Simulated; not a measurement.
All numbers below come from DFT PBE, scalar-relativistic, plane waves, PAW. All cells share a 420 eV cutoff and Γ-centred k meshes spaced at most about 0.3 Å⁻¹ (about 0.25 or finer for metals, 2π included). No spin polarisation in the final relaxations.

These are static total energies at zero pressure.

Two forms of Ge₂SbO were relaxed alike.

A.

```cif
data_structure
_symmetry_space_group_name_H-M 'P6_3/mmc'
_symmetry_Int_Tables_number 194
_cell_length_a 3.0618
_cell_length_b 3.0618
_cell_length_c 18.7076
_cell_angle_alpha 90.000
_cell_angle_beta 90.000
_cell_angle_gamma 120.000
_cell_volume 151.88
loop_
_atom_site_label
_atom_site_type_symbol
_atom_site_symmetry_multiplicity
_atom_site_Wyckoff_symbol
_atom_site_fract_x
_atom_site_fract_y
_atom_site_fract_z
_atom_site_occupancy
Ge1 Ge 4 f 0.33333 0.66667 0.08265 1
Sb1 Sb 2 c 0.33333 0.66667 0.25000 1
O1 O 2 a 0.00000 0.00000 0.00000 1
```

B.

```cif
data_structure
_symmetry_space_group_name_H-M 'P-3m1'
_symmetry_Int_Tables_number 164
_cell_length_a 3.1318
_cell_length_b 3.1318
_cell_length_c 8.7094
_cell_angle_alpha 90.000
_cell_angle_beta 90.000
_cell_angle_gamma 120.000
_cell_volume 73.98
loop_
_atom_site_label
_atom_site_type_symbol
_atom_site_symmetry_multiplicity
_atom_site_Wyckoff_symbol
_atom_site_fract_x
_atom_site_fract_y
_atom_site_fract_z
_atom_site_occupancy
Ge1 Ge 2 d 0.33333 0.66667 0.32528 1
Sb1 Sb 1 a 0.00000 0.00000 0.00000 1
O1 O 1 b 0.00000 0.00000 0.50000 1
```

Task: Which is lower in energy, and by how much?

Result: B is lower, by 71 meV/atom. A has space group P6_3/mmc (No. 194), 19.0 Å³/atom and no gap on its mesh; B has space group P-3m1 (No. 164), 18.5 Å³/atom and no gap. Counting Ge or Sb atoms around O (for each partner element, those within 1.25 times its shortest distance or 1.15 times the sum of covalent radii, where it is the nearest in units of that sum or under 1.3; the shortest distance is added where it is long for a bond), A has O 6 from 2.3 Å and B has O 6 from 2.4 Å. Both come from invented guesses. A third cell relaxed alike, in P6/mmm, lies 122 meV/atom below the lower of the two.

Weakly bound directions are ill-defined at this level, which has no dispersion term (P-3m1), and this can change margins and order among such cells. Spin–orbit coupling, which can matter for Sb, is left out. In P-3m1 an odd number of electrons in the primitive cell allows no gap without spin; a larger cell or a magnetic state could open one. Cells relaxed within their symmetry can be saddle points.

Time and hardware: 3 of the runs behind this (PBE cell relaxation; inputs of 4 to 8 atoms) took 2.7 to 4.8 min of wall time each, on one thread of Intel Xeon Platinum 8259CL (Skylake/Cascade Lake). Launch command: `dft run input.yaml --threads 1 --pin off --max-ram 2560MiB --backend cpu --events-out ev --progress --plain --runs-dir out`. The hosts were shared, and the program was a development build.
